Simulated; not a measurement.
LuAlP₂ as one 4-atom ordering (R-3m) on the rocksalt lattice, relaxed with r2SCAN. The symmetry is R-3m (No. 166, trigonal); conventional cell a = 3.753 Å, c = 18.260 Å, 18.56 Å³ an atom. Al has 6 P at 2.56 Å; Lu has 6 P at 2.74 Å; P has 3 Al at 2.56 Å and 3 Lu at 2.74 Å.

The questions ask for values computed with a plane-wave code on this geometry. Values at 0 K without nuclear motion; no magnetic order is allowed, and the phase may be a hypothetical one.

Question: What gap does PBE give, and where are the band edges?

Answer: With PBE the bands overlap by 0.65 eV (counted from 1, band 19 peaks at Γ and band 20 bottoms out at F): no gap.

Question: Estimate the gap with PBE+SOC on 8×8×8.

Answer: With PBE+SOC the bands overlap by 0.65 eV (counted from 1, band 38 peaks at Γ and band 39 bottoms out at F): no gap.

Question: How does the gap change from PBE to r2SCAN (8×8×8)?

Answer: With r2SCAN the bands overlap by 0.37 eV (counted from 1, band 19 peaks at Γ and band 20 bottoms out at F): no gap.

Question: What do these levels agree on?

Answer: No level opens a gap, but no hybrid is among them, and semilocal functionals can close a real gap.

Only the levels marked +SOC include spin-orbit coupling.

Where bands overlap the cell is a metal at that level, and these k meshes limit energies, forces and stress.

Cost: 5 timed runs behind this (inputs of 4 atoms) took 5.5 to 49 s of wall time each (median 29 s), on 2 threads of Arm Neoverse V1. Among them: PBE band structure, 5.5 s; r2SCAN single point, 11 s; PBE relaxation, 29 s; r2SCAN relaxation, 49 s. Each time covers all that its run computed. The hosts were shared with other jobs. The program was a development build.
